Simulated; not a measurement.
**BeBr2: a single-point run**

The task is a single-point run on BeBr2. The structure is shown as the input types it. The cell is built on a prototype (2H-MoS2 type) and needn't be the phase found in nature.

Program: an electronic-structure code. Level of theory: density functional or hybrid calculation with the settings of its input, plane waves (as first typed). These are calculated values, not measurements.

3 further runs of the same task are left out: 3 that didn't finish.

**1. The system as given**

Symmetry: P6_3/mmc, No. 194, hexagonal system. The conventional cell has a = 3.430 Å, b = 3.430 Å, c = 12.887 Å, α = 90.00°, β = 90.00°, γ = 120.00°. Around Be (site symmetry -6m2) lie 6 Br at 2.50 Å. Br (site symmetry 3m) has 3 Be at 2.50 Å as nearest neighbours.

Coordinates:

```xyz
6
Lattice="3.4302 0.0000 0.0000 -1.7151 2.9706 0.0000 0.0000 0.0000 12.8866" Properties=species:S:1:pos:R:3 pbc="T T T"
Be    0.0000    1.9804    3.2217
Be    1.7151    0.9902    9.6650
Br    1.7151    0.9902    4.7520
Br    1.7151    0.9902    1.6913
Br    0.0000    1.9804   11.1953
Br    0.0000    1.9804    8.1346
```

**2. Input and run**

Contents of input.yaml:

```yaml
crystal:
  lattice:
    - [3.430171782, 0.0, 0.0]
    - [-1.715085891, 2.9706159025, 0.0]
    - [0.0, 0.0, 12.8866321721]
  atoms:
    - { symbol: Be, position: [0.3333333333, 0.6666666667, 0.25] }
    - { symbol: Be, position: [0.6666666667, 0.3333333333, 0.75] }
    - { symbol: Br, position: [0.6666666667, 0.3333333333, 0.3687544865] }
    - { symbol: Br, position: [0.6666666667, 0.3333333333, 0.1312455135] }
    - { symbol: Br, position: [0.3333333333, 0.6666666667, 0.8687544865] }
    - { symbol: Br, position: [0.3333333333, 0.6666666667, 0.6312455135] }
kpoints:
  mp_grid: { grid: [6, 6, 2] }
hamiltonian:
  xc: pbe
scf:
  occupations: { method: fixed }
  n_extra_bands: 5
  mixing: { beta: 0.005 }
  max_iter: 67
output:
  forces: true
  stress: true
  eigenvalues: true
```

The run is started by

```console
> dft run input.yaml --threads 4 --pin off --max-ram 4608MiB --backend cpu --events-out ev --progress --plain --runs-dir out
```

Q: Will this input give a usable result? If not, why, and what should change?

This run ends as converged. Convergence says nothing about whether the input makes sense.

In the input, scf.mixing.beta is 0.005. The risk: mixing too weak. Here it converged all the same; such a setting changes the road, not the converged state.

The test: delete scf.mixing.beta (the default then holds).

Run times: of two timed runs behind this (inputs of 6 atoms), the shorter took 1.3 s of wall time and the longer 1.6 s, on 4 threads (processor not recorded). Among them: PBE single point, 1.3 s. The program was a development build.
